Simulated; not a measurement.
In started on a Li site in rocksalt LiCl, 64 atoms, charge +2

All numbers come from an electronic-structure code (PAW, plane waves, no spin–orbit coupling) at the single k point (¼, ¼, ¼) without its symmetry partners. The atoms were relaxed with PBEsol in a fixed cell; other functionals are single points on those atoms unless said otherwise. The valence top and gap of the host come from its small cell on a dense mesh, with the band extrema sought between the mesh points, lined up by the mean potential, PBEsol gap 6.34 eV, HSE06 gap 7.95 eV, r²SCAN gap 7.46 eV. The charge correction uses an assumed dielectric constant of 11.

Cell: a = 10.133 Å, b = 10.133 Å, c = 10.133 Å, α = 90.00°, β = 90.00°, γ = 90.00°.

Nearest atoms after relaxation, from the placed atom (for vacancies from the middle of the vacant sites): Cl at 2.50 Å, Cl at 2.50 Å, Cl at 2.50 Å, Cl at 2.50 Å, Cl at 2.50 Å, Cl at 2.50 Å.

Chemical potentials μ are those of reference phases of the elements at zero temperature by the same functional (the usual solids, diamond for C, grey Sn, and the molecules H2, N2, O2, F2, Cl2, Br2 and S8).

| functional | E(defect) − E(host) − Σ nμ + q·E_VBM (eV) | monopole (eV) | alignment (eV) | formation energy at E_F = VBM (eV) | moment (μB) | wall time, shared host |
| --- | --- | --- | --- | --- | --- | --- |
| PBEsol | -2.60 | 0.73 | 0.48 | -1.39 | 0 (no spin) | 4.3 s on NVIDIA GB200 (relaxation) |

Question: Estimate the formation energy and moment that HSE06 gives on these atoms.

Answer: -2.99 eV at E_F = VBM (-4.22 eV before the monopole term 0.73 eV and the alignment 0.50 eV), moment 0 (no spin). r²SCAN gives -1.92 eV.

Question: How does the monopole term follow by hand for this cubic cell?

Answer: q²·α·e²/(4πε₀)/(2εL) with the Madelung constant α = 2.837 and e²/4πε₀ = 14.40 eV·Å: 4 × 2.837 × 14.40 / (2 × 11 × 10.133) = 0.73 eV.

HSE06 one-electron levels near the gap (the ten most localised at most), from the host's valence top, not corrected for the charge's images:

```tsv
level (eV)	spin	filling	atoms sharing it	element of the atom with most weight
-0.27	both	2.00	26.6	spread
-0.27	both	2.00	26.6	spread
-0.23	both	2.00	15.2	Cl
-0.22	both	2.00	29.0	spread
-0.22	both	2.00	29.1	spread
-0.06	both	2.00	29.6	spread
-0.04	both	2.00	21.7	spread
-0.04	both	2.00	21.7	spread
4.88	both	0.00	5.0	In
8.00	both	0.00	20.0	spread
```

r²SCAN one-electron levels near the gap (the ten most localised at most), from the host's valence top, not corrected for the charge's images:

```tsv
level (eV)	spin	filling	atoms sharing it	element of the atom with most weight
-0.30	both	2.00	26.4	spread
-0.26	both	2.00	26.2	spread
-0.26	both	2.00	26.3	spread
-0.22	both	2.00	15.0	Cl
-0.04	both	2.00	21.5	spread
-0.03	both	2.00	21.5	spread
4.05	both	0.00	4.9	In
7.34	both	0.00	16.6	In
7.56	both	0.00	11.3	In
7.57	both	0.00	11.3	In
```

All elements are taken at their own reference at once; growth conditions shift these energies, within the limits that competing phases set.

One k point and a cell of this size can leave errors of several tenths of an eV in such numbers.
